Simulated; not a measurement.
Level of theory: DFT PBE, scalar-relativistic, plane waves, PAW. Settings: cutoff 420 eV, Γ-centred meshes spaced at most about 0.3 Å⁻¹ (2π included), Gaussian smearing. No spin polarisation in the final relaxations.

Temperature and zero-point effects are left out.

Compare these two cells of HfSn₃O₈, each relaxed at this level.

A.

```
Hf Sn O
1.0
     3.68027   -5.13421    0.00000
     3.68027    5.13421    0.00000
     0.00000    0.00000    3.58224
Hf Sn O
1 3 8
Direct
  0.00000 0.00000 0.00000
  0.00000 0.50000 0.50000
  0.50000 0.00000 0.50000
  0.50000 0.50000 0.00000
  0.87557 0.12443 0.50000
  0.87528 0.62681 0.00000
  0.37319 0.12472 0.00000
  0.37421 0.62579 0.50000
  0.62579 0.37421 0.50000
  0.62681 0.87528 0.00000
  0.12472 0.37319 0.00000
  0.12443 0.87557 0.50000
```

B.

```
Hf Sn O
1.0
     5.13489    0.00000    0.00000
     0.00000    5.13489    0.00000
     0.00000    0.00000    5.13489
Hf Sn O
1 3 8
Cartesian
  2.5674 2.5674 2.5674
  0.0000 0.0000 2.5674
  2.5674 0.0000 0.0000
  0.0000 2.5674 0.0000
  1.2877 1.2877 3.8472
  3.8472 1.2877 1.2877
  1.2877 3.8472 1.2877
  3.8472 3.8472 3.8472
  3.8472 3.8472 1.2877
  1.2877 3.8472 3.8472
  3.8472 1.2877 3.8472
  1.2877 1.2877 1.2877
```

Problem. Which arrangement of the elements on these sites is preferred, and by what margin?

Solution. A is lower, by 9 meV/atom. The two share one framework of sites and differ in which element sits where. A has Hf and Sn ordered on fluorite sites, space group Cmmm (No. 65), 11.3 Å³/atom and a gap of 0.75 eV on its mesh; B has Hf and Sn ordered on fluorite sites, space group Pm-3m (No. 221), 11.3 Å³/atom and a gap of 0.64 eV. Counting O atoms around Hf and Sn (those within 1.25 times the shortest such distance or 1.15 times the sum of covalent radii, 1.27 where that leaves under three), A and B both have Hf 8, Sn 8. Both come from invented guesses. A third cell relaxed alike, in Cm, lies 177 meV/atom below the lower of the two; the Cmmm cell fell into it when its atoms were moved at random.

Spin–orbit coupling, which can matter for Hf, is left out. Kohn–Sham gaps at this level usually fall short of measured ones. Cells relaxed within their symmetry can be saddle points.

Cost: 3 of the runs behind this (PBE cell relaxation; inputs of 12 atoms) took 51 s to 13 min of wall time each, on one thread of Intel Xeon at 2.5 GHz (Skylake/Cascade Lake). Launch command: `dft run input.yaml --threads 1 --pin off --max-ram 2560MiB --backend cpu --events-out ev --progress --plain --runs-dir out`. The hosts were shared, so the times are rough. The program was a development build.
